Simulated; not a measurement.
All numbers below come from DFT PBE, scalar-relativistic, plane waves, PAW. Settings: cutoff 420 eV, Γ-centred meshes spaced at most about 0.3 Å⁻¹, and about 0.25 Å⁻¹ or finer for metals (2π included), Gaussian smearing. No spin polarisation.

Energies over the elements count from the elements' standard structures at the same level, with no fitted energy shifts.

All energies are static (0 K, no zero-point motion). Only the structures computed here compete, so a lower one can exist. An odd number of electrons in the primitive cell allows no gap without spin; a larger cell or a magnetic state could open one. The cell is a metal run without spin; a magnetic state may lie lower. The reference form of S is held partly by dispersion forces, which this level lacks.

A search for LaSi₃S₃ gave 4 distinct relaxed structures. Coordination counts S atoms around La and Si (those within 1.25 times the shortest such distance or 1.15 times the sum of covalent radii; a plus sign parts nearer from farther groups). Cells relaxed within their symmetry can be saddle points.

Question: What is the best candidate for LaSi₃S₃?

Answer: The one with space group P1 (No. 1), reached from: a relaxed cell, shaken at random and relaxed again. It has a = 5.428 Å, b = 5.637 Å, c = 5.822 Å, α = 112.8°, β = 92.3°, γ = 110.9°, 21.4 Å³/atom, no gap on the mesh. La has 6 S at 2.91–3.19 Å and 3 Si at 3.09–3.22 Å; Si on its first site is surrounded by 1 S at 2.19 Å, 1 Si at 2.40 Å, 1 S at 2.42 Å, 1 Si at 2.95 Å and 1 La at 3.22 Å; Si on its second site is surrounded by 2 S at 2.27–2.30 Å, 1 Si at 2.37 Å, 1 Si at 2.95 Å, 1 S at 2.96 Å and 1 La at 3.09 Å; S on its first site is surrounded by 2 Si at 2.30–2.42 Å, 2 La at 2.91–2.92 Å and 1 Si at 2.91 Å; 3 more sites not described. Its energy over the elements is −0.60 eV/atom. It lies below the elements, which doesn't yet make it stable against other compounds or structures. An observed structure of this formula, if there is one, may be missing.

```yaml
crystal:
  lattice:
    - [5.42849, 0.00000, 0.00000]
    - [-2.01037, 5.26602, 0.00000]
    - [-0.23265, -2.50291, 5.25092]
  atoms:
    - { symbol: La, position: [0.41079, 0.42236, 0.33122] }
    - { symbol: Si, position: [0.81246, 0.07806, 0.61007] }
    - { symbol: Si, position: [0.57856, 0.77332, 0.91530] }
    - { symbol: Si, position: [0.80731, 0.49320, 0.94261] }
    - { symbol: S, position: [0.82649, 0.20026, 0.25418] }
    - { symbol: S, position: [0.23949, 0.77742, 0.12982] }
    - { symbol: S, position: [0.23591, 0.16638, 0.72779] }
```

Question: How much higher is the R3m structure with 20.0 Å³/atom and coordination La 6, Si 1+2 (reached from: Tl3AsSe3 type (R3m))?

Answer: 140 meV/atom. It has no gap on its mesh.

Question: How much higher is the R-3m structure with 19.8 Å³/atom and coordination La 6, Si 4 (reached from: random cell)?

Answer: 243 meV/atom. It has no gap on its mesh.
